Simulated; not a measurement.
A single-point calculation of BaO in the rocksalt structure with the program, at the level HSE06. The cell was relaxed with r2SCAN and then strained (epitaxial +2.0 % in the xy plane, free normal strain -1.38 %), with the atoms relaxed again with r2SCAN; k points keep the names of the unstrained zone.

```yaml
crystal:
  lattice:
    - [0.0, 2.8273815352, 2.7337080008]
    - [2.8273815352, 0.0, 2.7337080008]
    - [2.8273815352, 2.8273815352, 0.0]
  atoms:
    - { symbol: Ba, position: [0.0, 0.0, 0.0] }
    - { symbol: O, position: [0.5, 0.5, 0.5] }
kpoints:
  mp_grid: { grid: [6, 6, 6] }
  band_path:
    path:
      - [0.0, 0.0, 0.0]
      - [0.5, 0.0, 0.5]
      - [0.625, 0.25, 0.625]
      - [0.375, 0.375, 0.75]
      - [0.5, 0.5, 0.5]
      - [0.5, 0.25, 0.75]
      - [0.5, 0.5, 0.0]
    npoints: 1
hamiltonian:
  xc: hse06
scf:
  occupations: { method: fixed }
  n_extra_bands: 4
output:
  forces: true
  stress: true
  eigenvalues: true
```

The output follows, shortened, with numbered blanks.
```
scf.n_extra_bands = 4 over 8 filled bands (N_el = 16.0): the run solves 12 bands
Pseudopotential: Ba, paw, valence charge 10, recommended cutoff 420 eV (normal)
Pseudopotential: O, paw, valence charge 6, recommended cutoff 420 eV (normal)
Functional definition: HSE06
Crystal: 2 atoms, lattice volume = 43.707 Å³
Basis set: ecut = 420 eV, 877 PW (Γ)
Symmetry: 16 space group operations
Space group: I4/mmm (ITA 139)
k-points: 30 of 216
[warm-up without exact exchange]
SCF 1 stopped early in 3 iterations: F = -6519.538562 eV  dr2 = 2.33e-5
[exact exchange on]
Exchange kernel: α = 0.2500, screened, ω = 0.2079 Å⁻¹, Wigner–Seitz truncation, v(0) = 1046.5782 eV·Å³, q-mesh 6×6×6
SCF 2 stopped early in 6 iterations: F = -6524.096178 eV  dr2 = 1.64e-6
hybrid outer 1: dexx = +6.243e-3 eV, tail = 1.33e-5 eV
SCF 3 converged in 3 iterations: F = -6524.096118 eV  dr2 = 5.83e-9
hybrid outer 2: dexx = +1.537e-7 eV, tail = 1.58e-8 eV, Δε = 1.65e-3 eV
Free energy (F): -6524.096118 eV
[1]
--- Stress (GPa, compression-positive) ---
       -2.834002       0.000000       0.000000
        0.000000      -2.834002       0.000000
        0.000000       0.000000      -0.683892
  P = ⅓ Tr σ = -2.1173 GPa (-21.173 kbar)
--- Band table (eV; the first three rows and the last of 30) ---
[2]
```

The rows of the band table are 0: (0, 0, 0) = Γ, 1: (0, 0, 1/6), 2: (0, 0, 1/3), 29: (-1/2, -1/2, 0) = X.

Question: What stood in the gaps? They hold the Fermi energy and the band table.

Answer:
```
[1]
Fermi energy:    7.383346 eV
[2]
  k-point 0: bands = […, -3.5381, -3.5323, -3.5323, 6.8128, 6.8128, 6.9371, 12.0347, 13.3649, 13.3649, 13.6037]
  k-point 1: bands = […, -3.6126, -3.5713, -3.5430, 6.3632, 6.5316, 6.5866, 12.9735, 13.2897, 13.8617, 13.9868]
  k-point 2: bands = […, -3.7618, -3.6472, -3.5527, 5.6243, 6.0279, 6.0408, 13.2459, 15.0917, 15.1532, 15.3131]
  k-point 29: bands = […, -5.0070, -4.1696, -4.1696, 7.0493, 7.0493, 7.3833, 10.5912, 14.6861, 17.3807, 17.6737]
```
The trailing digits, and the zero of the energies, depend on the potentials and thresholds.

With HSE06 the gap is 3.21 eV and direct, at X. Edges are sought over the mesh and the listed points. The mean pressure at these positions is -2.1 GPa, compression counted positive. The stress of a hybrid is loosely converged here.

Question: It ran on 1 × NVIDIA H100 80GB HBM3 with 2 threads of AMD EPYC 7R13 Processor (Zen 3), on a shared host. About how long did it take, and how much host memory at the peak?

Answer: About 42 s, with a peak of 2.3 GiB.

(Simulation; spin polarisation is off.)

Spin-orbit coupling is left out.

The meshes of the hybrids are coarse, so their gaps aren't converged to the digits shown.
